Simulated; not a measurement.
The calculation used an electronic-structure code, DFT PBE, scalar-relativistic, plane waves, PAW. Settings: cutoff 420 eV, Γ-centred meshes spaced at most about 0.3 Å⁻¹, and about 0.25 Å⁻¹ or finer for metals (2π included), Gaussian smearing. No spin polarisation.

Each guess is relaxed in cell and atoms at zero pressure, on a coarse mesh first where it starts far from rest and then on a converged one. The steps can't lower the symmetry of the start, but it can rise. Energies are static (0 K, no zero-point motion).

Two unrelaxed guesses for Zr2Ge2W:

A.

```
Zr Ge W
1.0
     3.24136    0.00000    0.00000
    -1.62068    2.80710    0.00000
     0.00000    0.00000    8.70180
Zr Ge W
2 2 1
Direct
  0.66667 0.33333 0.86583
  0.33333 0.66667 0.13417
  0.33333 0.66667 0.68412
  0.66667 0.33333 0.31588
  0.00000 0.00000 0.00000
```

B.

```
Zr Ge W
1.0
     2.43391    1.40522    5.17927
    -2.43391    1.40522    5.17927
     0.00000   -2.81044    5.17927
Zr Ge W
2 2 1
Direct
  0.32596 0.32596 0.32596
  0.67404 0.67404 0.67404
  0.16320 0.16320 0.16320
  0.83680 0.83680 0.83680
  0.00000 0.00000 0.00000
```

**Question.** Which guess leads to the lower structure, and by how much?

**Answer.** B ends lower, by 21 meV/atom. A: P-3m1 at 15.8 Å³/atom → P-3m1 at 19.8 Å³/atom; B: R-3m at 21.3 Å³/atom → R-3m at 22.2 Å³/atom. Counting Ge atoms around W and Zr (those within 1.25 times the shortest such distance or 1.15 times the sum of covalent radii, 1.27 where that leaves under three; a plus sign parts nearer from farther groups; the shortest distance is added where it exceeds 1.18 times the sum of covalent radii), the end of A has Zr 3+1, W 6 from 4.5 Å and the end of B has Zr 4, W 2. The end of A holds Ge–Ge nets (shortest 2.46 Å); in the end of B the shortest Ge–Ge distance is 2.87 Å, near bonding range too. End of A. Conventional cell: a = 3.500 Å, c = 9.349 Å. Zr is surrounded by 3 Ge at 2.82 Å, 3 W at 2.84 Å, 1 Ge at 3.38 Å and 6 Zr at 3.50 Å; around Ge lie 3 Ge at 2.46 Å, 3 Zr at 2.82 Å and 1 Zr at 3.38 Å; W has 6 Zr at 2.84 Å and 6 W at 3.50 Å. End of B. Conventional cell: a = 4.426 Å, c = 19.601 Å. Zr is surrounded by 3 W at 2.78 Å, 4 Ge at 2.82–2.97 Å and 3 Zr at 3.38 Å; around Ge lie 1 W at 2.61 Å, 4 Zr at 2.82–2.97 Å and 3 Ge at 2.87 Å; around W lie 2 Ge at 2.61 Å and 6 Zr at 2.78 Å.

Ends held by symmetry can be saddle points. Even the lowest of the cells shown lies +0.05 eV/atom against the elements. For metals, differences of a few meV/atom aren't resolved. These runs have no spin–orbit coupling, which can matter for W.

Some structure types and database cells were kept out of the candidates from the start, so a known form may be missing.
